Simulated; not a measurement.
Computed with an electronic-structure code, DFT PBE, scalar-relativistic, plane waves, PAW. Settings: cutoff 420 eV, Γ-centred meshes spaced at most about 0.3 Å⁻¹, and about 0.25 Å⁻¹ or finer for metals (2π included), Gaussian smearing. No spin polarisation.

Energies over the elements count from the elements' standard structures at the same level, with no fitted energy shifts.

Temperature and zero-point effects are left out. Only the structures computed here compete, so a lower one can exist. Spin–orbit coupling, which can matter for Te, is left out. The reference form of Te is held partly by dispersion forces, which this level lacks.

A search for MgZnTe3 gave 5 distinct relaxed structures. Coordination counts Te atoms around Mg and Zn (those within 1.25 times the shortest such distance or 1.15 times the sum of covalent radii, 1.27 where that leaves under three; the shortest distance is added where it exceeds 1.18 times the sum of covalent radii). Cells relaxed within their symmetry can be saddle points.

Problem. What is the best candidate for MgZnTe3?

Solution. The one with space group R32 (No. 155), reached from: Ag3SI type (R32). It has a = 7.634 Å, c = 9.563 Å, 32.2 Å³/atom, no gap on the mesh. Mg has 3 Te at 2.77 Å; Zn is surrounded by 6 Te at 2.92 Å; around Te lie 1 Mg at 2.77 Å, 2 Zn at 2.92 Å and 2 Te at 3.21 Å. Its energy over the elements is −0.22 eV/atom. A negative formation energy is needed for stability but isn't enough: competing phases decide. An observed structure of this formula, if there is one, may be missing.

```cif
data_structure
_symmetry_space_group_name_H-M 'P 1'
_symmetry_Int_Tables_number 1
_cell_length_a 5.4396
_cell_length_b 5.4396
_cell_length_c 5.4396
_cell_angle_alpha 89.135
_cell_angle_beta 89.135
_cell_angle_gamma 89.135
_cell_volume 160.90
loop_
_atom_site_label
_atom_site_type_symbol
_atom_site_fract_x
_atom_site_fract_y
_atom_site_fract_z
_atom_site_occupancy
Mg1 Mg 0.50000 0.50000 0.50000 1
Zn1 Zn 0.00000 0.00000 0.00000 1
Te1 Te 0.13765 0.50000 0.86235 1
Te2 Te 0.86235 0.13765 0.50000 1
Te3 Te 0.50000 0.86235 0.13765 1
```

Problem. How much higher is the Pm-3m structure with 30.4 Å³/atom and coordination Mg 12 from 3.8 Å, Zn 6 (reached from: ZrBRh3 type (Pm-3m))?

Solution. 0.47 eV/atom. It has the cubic perovskite type. It has no gap on its mesh.

Problem. How much higher is the P4/mmm structure with 35.6 Å³/atom and coordination Mg 8 from 3.9 Å, Zn 2 (reached from: random cell)?

Solution. 0.51 eV/atom. It has no gap on its mesh. It holds Te–Te nets (shortest 2.95 Å).
